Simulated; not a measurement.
All numbers below come from an electronic-structure code, DFT PBE, scalar-relativistic, plane waves, PAW. Each cell gets a short relaxation within its symmetry: 420 eV, a coarse mesh through Γ, smearing of 0.15 eV, at most 16 steps to 0.08 eV/Å and 0.8 GPa. No spin polarisation. Energies are free energies per atom, good to about 0.1 eV/atom between metallic cells, end volumes are rough, and groups of ends are read at 0.1 Å.

These relaxed cells of Ga₃SbSe₄ both derive from the CsCl structure, more or less distorted, and differ in how Ga and Sb are arranged on its sites.

Cell 1.

```
CELL_PARAMETERS angstrom
3.54889 0.00000 0.00000
0.00000 3.54889 0.00000
0.00000 0.00000 14.39666
ATOMIC_POSITIONS crystal
Ga 0.50000 0.50000 0.27441
Ga 0.50000 0.50000 0.50000
Ga 0.50000 0.50000 0.72559
Sb 0.50000 0.50000 0.00000
Se 0.00000 0.00000 0.88074
Se 0.00000 0.00000 0.11926
Se 0.00000 0.00000 0.36648
Se 0.00000 0.00000 0.63352
```

Cell 2.

```
CELL_PARAMETERS angstrom
-3.71995 3.71995 3.71995
3.71995 -3.71995 3.71995
3.71995 3.71995 -3.71995
ATOMIC_POSITIONS crystal
Ga 0.00000 0.50000 0.50000
Ga 0.50000 0.00000 0.50000
Ga 0.50000 0.50000 0.00000
Sb 0.00000 0.00000 0.00000
Se 0.00000 0.00000 0.59854
Se 0.00000 0.59854 0.00000
Se 0.59854 0.00000 0.00000
Se 0.40146 0.40146 0.40146
```

Problem. Which of the two orders is favoured, and by what margin per atom?

Solution. Cell 2 (I-43m) is lower; cell 1 (P4/mmm) lies about 0.13 eV/atom higher. Cell 2, 25.7 Å³/atom: Ga has 4 Se at 3.07 Å, 4 Se at 3.48 Å, 2 Sb at 3.72 Å and 4 Ga at 3.72 Å; around Sb lie 4 Se at 2.59 Å and 6 Ga at 3.72 Å; Se has 1 Sb at 2.59 Å, 3 Ga at 3.07 Å and 3 Ga at 3.48 Å. Cell 1, 22.7 Å³/atom: around Ga on a site of symmetry 4mm lie 4 Se at 2.84 Å, 1 Ga at 3.25 Å, 4 Se at 3.36 Å, 4 Ga at 3.55 Å and 1 Sb at 3.95 Å; Ga on a site of symmetry 4/mmm has 8 Se at 3.16 Å, 2 Ga at 3.25 Å and 4 Ga at 3.55 Å; Sb is surrounded by 8 Se at 3.04 Å, 4 Sb at 3.55 Å and 2 Ga at 3.95 Å; around Se on its first site lie 4 Sb at 3.04 Å, 4 Ga at 3.36 Å and 6 Se at 3.43–3.56 Å; 1 more site not described. Another cell of the search lies lower still, by about 0.31 eV/atom.

These runs have no spin–orbit coupling, which can matter for Sb. Cells relaxed within their symmetry can be saddle points. Other orderings may lie lower.

Time and hardware: of two of the runs behind this (PBE cell relaxation; inputs of 8 atoms), the shorter took 28 s of wall time and the longer 56 s, on one thread of Arm Neoverse V1. Launch command: `dft run input.yaml --threads 1 --pin off --max-ram 2560MiB --backend cpu --events-out ev --progress --plain --runs-dir out`. The hosts were shared, so the times are rough. The program was a development build.
